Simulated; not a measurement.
Level of theory: DFT PBE, scalar-relativistic, plane waves, PAW. Settings: cutoff 420 eV, Γ-centred meshes spaced at most about 0.3 Å⁻¹, and about 0.25 Å⁻¹ or finer for metals (2π included), Gaussian smearing. No spin polarisation in the final relaxations.

Temperature and zero-point effects are left out. All come from trial cells, and lower structures may exist.

Problem. Order these relaxed structures of Si₄IrPt by energy, lowest first, with the energy over the lowest of them.
A. Space group F-43m (No. 216), cubic, a = 6.998 Å. Si is surrounded by 6 Si at 2.47–2.48 Å, 3 Ir at 2.90 Å and 3 Pt at 2.90 Å; Ir is surrounded by 12 Si at 2.90 Å and 4 Pt at 3.03 Å; Pt is surrounded by 12 Si at 2.90 Å and 4 Ir at 3.03 Å.
B. Space group P-6m2 (No. 187), hexagonal, a = 3.886 Å, c = 7.407 Å. Around Si on its first site lie 1 Ir at 2.46 Å, 4 Si at 2.49–2.57 Å and 3 Pt at 2.57 Å; Si on its second site is surrounded by 1 Si at 2.41 Å, 1 Pt at 2.50 Å, 3 Ir at 2.55 Å and 3 Si at 2.57 Å; Ir is surrounded by 8 Si at 2.46–2.55 Å; Pt is surrounded by 8 Si at 2.50–2.57 Å.
C. Space group Cc (No. 9), monoclinic, a = 6.710 Å, b = 4.052 Å, c = 14.712 Å, β = 99.6°. Around Si on its first site lie 1 Si at 2.31 Å, 2 Si at 2.47–2.48 Å, 2 Pt at 2.52–2.53 Å, 1 Ir at 2.58 Å and 1 Si at 2.75 Å; around Si on its second site lie 1 Si at 2.31 Å, 2 Si at 2.47–2.48 Å, 2 Ir at 2.48 Å, 1 Pt at 2.61 Å and 1 Si at 2.67 Å; around Ir lie 7 Si at 2.41–2.58 Å; Pt has 7 Si at 2.47–2.61 Å; 2 more sites not described.
D. Space group P6/mmm (No. 191), hexagonal, a = 4.253 Å, c = 5.603 Å. Around Si lie 3 Si at 2.46 Å, 1 Si at 2.67 Å, 3 Ir at 2.80 Å, 3 Pt at 2.86 Å and 1 Si at 2.93 Å; around Ir lie 12 Si at 2.80 Å and 2 Pt at 2.80 Å; Pt is surrounded by 2 Ir at 2.80 Å and 12 Si at 2.86 Å.

Solution. C (0 meV/atom), B (153 meV/atom), D (695 meV/atom), A (795 meV/atom). Forms: C Cc; B P-6m2; D P6/mmm; A F-43m. Counting Si atoms around Ir and Pt (those within 1.25 times the shortest such distance or 1.15 times the sum of covalent radii): C has Ir 7, Pt 7; B has Ir 8, Pt 8; D has Ir 12, Pt 12; A has Ir 12, Pt 12. C holds Si–Si nets (shortest 2.31 Å); B holds Si–Si bonds in all directions (shortest 2.41 Å); D holds Si–Si nets (shortest 2.46 Å); A holds Si–Si bonds in all directions (shortest 2.47 Å).

Spin–orbit coupling, which can matter for Ir and Pt, is left out. Cells relaxed within their symmetry can be saddle points. The Cc cell of Si4IrPt came from shaking the P-6m2 one. Some candidate types were left out of the draw beforehand, so a known form may be missing.

Cost: 4 of the runs behind this (PBE cell relaxation; inputs of 6 to 12 atoms) needed 57 s to 16 min of wall time each, on one thread of Intel Xeon at 2.7 GHz. Launch command: `dft run input.yaml --threads 1 --pin off --max-ram 2560MiB --backend cpu --events-out ev --progress --plain --runs-dir out`. The hosts were shared, and the program was a development build.
